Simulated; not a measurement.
An input:

```yaml
crystal:
  lattice:
    - [2.724527708, 0.0, 0.0]
    - [-1.362263854, 2.3595102085, 0.0]
    - [0.0, 0.0, 8.8849475937]
  atoms:
    - { symbol: Rh, position: [0.0, 0.0, 0.0] }
    - { symbol: Rh, position: [1.0, 0.0, 0.5] }
    - { symbol: Rh, position: [0.3333333333, 0.6666666667, 0.25] }
    - { symbol: Rh, position: [0.6666666667, 0.3333333333, 0.75] }
hamiltonian:
  xc: revpbe
  pseudopotentials:
    kind: paw
    paw:
      Rh: "pseudopotentials/Rh.paw"
basis:
  ecutwfc: 420
  fft_grid_basis: typed
kpoints:
  mp_grid: { grid: [17, 17, 5], shift: [0, 0, 0] }
magnetization:
  spin_polarized: false
scf:
  occupations: { method: fermi_dirac, width: 0.1 }
```

Output

```
Engine: dft, aarch64-unknown-linux-gnu
Pseudopotentials: kind: paw
Pseudopotential: Rh, paw, valence charge 17, recommended cutoff 420 eV (normal) 
Functional definition: revPBE
  parameter kappa = 1.245
  parameter beta = 0.06672455060314922
  exchange = pbe_x(kappa = kappa, mu = beta*pi^2/3)
  correlation = pbe_c(beta = beta)
Crystal: 4 atoms, lattice volume = 57.117 Å³
Basis set: ecut = 420 eV, 1151 PW (Γ)
Bands: 41, of which v1, the nominal top of the filled ones, is band 34 counted from 1 (33 counted from 0)
Symmetry: 24 space group operations
Space group: P63/mmc (ITA 194), of the structure as read, at distance tolerance 3.9e-5 Å
k-points: 99 of 1445
Non-local potential: Rh, projectors of the file, l = 0: 3, l = 1: 2, l = 2: 2, l = 3: 1
PAW form: soft (Blöchl's): semilocal exchange-correlation on the pseudo side does not see the compensation charge
PAW frozen core: Rh, regenerated for the run's functional, and the local potential with it (the file was generated under x = pbe(κ = 0.804, μ = 0.2195149727645171), c = pbe(β = 0.06672455060314922))
PAW one-centre angular grid: Rh, 590 points (default); XC on 64 Gauss nodes
Initial density: superposition of atomic densities (neutral atoms: chi_scale 0, normalization atom), corrected by the library's trained network
Initial wavefunctions: pseudopotential atomic-orbital guess
Functional: x = revpbe(κ = 1.245, μ = 0.2195149727645171), c = pbe(β = 0.06672455060314922)
SCF iter   1: F=—  HF=-25632.881819 eV  |F-HF|=—  |Δ(HF+E_count)|=         —  Δρ=6.23e-3  dr2=8.17e-3  ethr=1.77e-3  ⟨swp⟩=5.6  Hψ=13073  notcnv=0  defer=11
SCF iter   2: F=—  HF=-25632.884416 eV  |F-HF|=—  |Δ(HF+E_count)|=   2.60e-3  Δρ=3.21e-3  dr2=1.64e-3  ethr=1.20e-5  ⟨swp⟩=2.1  Hψ=6567  notcnv=0  defer=11
SCF iter   3: F=—  HF=-25632.885101 eV  |F-HF|=—  |Δ(HF+E_count)|=   6.85e-4  Δρ=6.24e-4  dr2=6.88e-5  ethr=2.42e-6  ⟨swp⟩=2.2  Hψ=5633  notcnv=0  defer=11
SCF iter   4: F=—  HF=-25632.885165 eV  |F-HF|=—  |Δ(HF+E_count)|=   6.39e-5  Δρ=8.40e-5  dr2=1.38e-6  ethr=1.01e-7  ⟨swp⟩=2.1  Hψ=5902  notcnv=0  defer=11
SCF iter   5: F=—  HF=-25632.885165 eV  |F-HF|=—  |Δ(HF+E_count)|=   2.87e-7  Δρ=1.56e-5  dr2=1.23e-7  ethr=2.02e-9  ⟨swp⟩=2.2  Hψ=6717  notcnv=0  defer=11
SCF iter   6: F=-25632.885165 eV  HF=-25632.885165 eV  |F-HF|=9.64e-10  |Δ(HF+E_count)|=   1.24e-8  Δρ=4.03e-6  dr2=5.68e-9  ethr=1.47e-10  ⟨swp⟩=2.0  Hψ=7856  notcnv=0
SCF 1 converged in 6 iterations: F = -25632.885165 eV  dr2 = 5.68e-9
SCF converged after 6 iterations
Free energy (F): -25632.885165 eV
Harris-Foulkes:  -25632.885165 eV  (|F-HF|=9.64e-10)
Internal energy: -25632.678289 eV  (E = F + TS)
E sigma→0 (E₀):  -25632.781727 eV
Entropy (-TS):   -0.206875 eV (-51.719 meV/atom)
Fermi energy:    21.411357 eV
--- Per-component energies (eV) ---
  E_band       = -398.675815
  E_kinetic    = 2289.709576
  E_local      = -6439.000225  (includes V_loc(G=0)·N_el)
  E_nonlocal   = 1416.123323
  E_hartree    = 2264.578261
  E_xc         = -886.854487
  E_vxc        = -1112.249377  (∫ρ·V_xc dr)
  E_paw        = -14368.443014  (= ΣΔE_a)
  E_vpaw       = -1082.419868  (= ΣTr[D̂ρ^β])
  E_aug_tail   = 0.003536  (compensation charges beyond the density's cutoff)
  E_ewald      = -9908.495810
  E_core_change = -0.299450  (= ΣΔE_core)
  E_smearing   = -0.206875  (= −TS)
  E_closure    = 0.000000  (closes the sum)
  Σ components = -25632.885165   (vs F -25632.885165, Δ=0.00e0)
```

Run time: the run behind this (4 atoms in its input) took 3.5 s on 2 threads of Arm Neoverse V1. The host was shared, so the time is rough. The program was a development build.
